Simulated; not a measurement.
This guess for Sc₆Zn₂H is about to be relaxed.

```
Sc Zn H
1.0
     0.00000    4.04905    4.04905
     4.04905    0.00000    4.04905
     4.04905    4.04905    0.00000
Sc Zn H
6 2 1
Direct
  0.77000 0.23000 0.23000
  0.23000 0.77000 0.23000
  0.23000 0.77000 0.77000
  0.77000 0.23000 0.77000
  0.23000 0.23000 0.77000
  0.77000 0.77000 0.23000
  0.25000 0.25000 0.25000
  0.75000 0.75000 0.75000
  0.00000 0.00000 0.00000
```

All numbers below come from an electronic-structure code, DFT PBE, scalar-relativistic, plane waves, PAW. Cutoff 420 eV, Gaussian smearing, Γ-centred meshes. Cell and atoms relax first on a coarse mesh and then on a finer one. In between, the cell is made exact in the group found at 0.06 Å. In metals the finer mesh still leaves noise of several meV/atom or more. The steps can't lower the symmetry of their start. No spin polarisation.

A guess keeps its type if space group and coordination stay and the shape of the cell changes little (axis ratios within about 15 %, angles within 6°); the volume may change.

Q: Does this structure survive the relaxation?

A: It keeps its type. The symmetry stays Fm-3m (No. 225). The volume per atom grows by 29.4 %, from 14.8 to 19.1 Å³. The shortest distance goes from 1.86 Å (Sc–H) to 2.22 Å (Sc–H). Counting neighbours within 15 % of an atom's shortest distance, the start has H 6, Sc 1, Zn 12 and the end H 6, Sc 1, Zn 12.

Energies over the elements count from the elements' standard structures at the same level (H₂ as a molecule), with no fitted energy shifts.

Q: At what energy does it end?

A: −0.17 eV/atom. It lies below the elements, which doesn't yet make it stable against other compounds or structures.

The last run used an 8×8×8 mesh for its 9-atom cell and Gaussian smearing of 0.10 eV. The cell is a metal run without spin, though a test with spin on the coarse mesh kept 2.3 μB a cell, so a magnetic state probably lies lower. With hydrogen, zero-point motion can shift formation energies by some tens of meV/atom. A structure relaxed within its symmetry needn't be a true minimum.

Wall times with 9 atoms in the input, where recorded: PBE single point (2 runs), 4.5 to 12 s each; PBE cell relaxation (2 runs), 22 to 45 s each. They ran on one thread of Intel Xeon Platinum 8488C (Sapphire Rapids). Launch command: `dft run input.yaml --threads 1 --pin off --max-ram 2560MiB --backend cpu --events-out ev --progress --plain --runs-dir out`. This isn't a like-for-like benchmark. The hosts were shared, and the program was a development build.
